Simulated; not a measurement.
# Al started in the widest void in wurtzite AlN, 97 atoms, charge +2

All numbers come from an electronic-structure code (PAW, plane waves, no spin–orbit coupling) at the single k point (¼, ¼, ¼) without its symmetry partners. The atoms were relaxed with PBEsol in a fixed cell; other functionals are single points on those atoms unless said otherwise. The valence top and gap of the host come from its small cell on a dense mesh, with the band extrema sought between the mesh points, lined up by the mean potential, PBEsol gap 4.09 eV, HSE06 gap 5.54 eV. The charge correction uses an assumed dielectric constant of 8.5.

Cell: a = 9.341 Å, b = 10.787 Å, c = 9.967 Å, α = 90.00°, β = 90.00°, γ = 90.00°.

Nearest atoms after relaxation, from the placed atom (for vacancies from the middle of the vacant sites): N at 1.85 Å, N at 1.85 Å, N at 1.85 Å, Al at 2.40 Å, Al at 2.40 Å, Al at 2.40 Å, Al at 2.42 Å, Al at 2.42 Å.

Chemical potentials μ are those of reference phases of the elements at zero temperature by the same functional (the usual solids, diamond for C, grey Sn, and the molecules H2, N2, O2, F2, Cl2, Br2 and S8).

| functional | E(defect) − E(host) − Σ nμ + q·E_VBM (eV) | monopole (eV) | alignment (eV) | formation energy at E_F = VBM (eV) | moment (μB) | wall time, shared host |
| --- | --- | --- | --- | --- | --- | --- |
| PBEsol | 1.56 | 0.95 | 0.14 | 2.65 | 1.0 | 2.5 min on 7 threads of Neoverse-V2 (relaxation) |
| HSE06 | 0.22 | 0.95 | 0.15 | 1.32 | 1.0 | 12 min on 7 threads of Neoverse-V2 |

HSE06 one-electron levels near the gap (the ten most localised at most), from the host's valence top, not corrected for the charge's images:

| level (eV) | spin | filling | atoms sharing it | element of the atom with most weight |
| --- | --- | --- | --- | --- |
| -0.30 | down | 1.00 | 52.2 | spread |
| -0.29 | up | 1.00 | 54.2 | spread |
| -0.28 | down | 1.00 | 53.7 | spread |
| -0.22 | up | 1.00 | 50.7 | spread |
| -0.21 | down | 1.00 | 51.8 | spread |
| -0.11 | up | 1.00 | 43.9 | spread |
| -0.11 | down | 1.00 | 45.7 | spread |
| 3.55 | up | 1.00 | 7.5 | Al |
| 5.56 | down | 0.00 | 10.3 | Al |

All elements are taken at their own reference at once; growth conditions shift these energies, within the limits that competing phases set.

One k point and a cell of this size can leave errors of several tenths of an eV in such numbers.
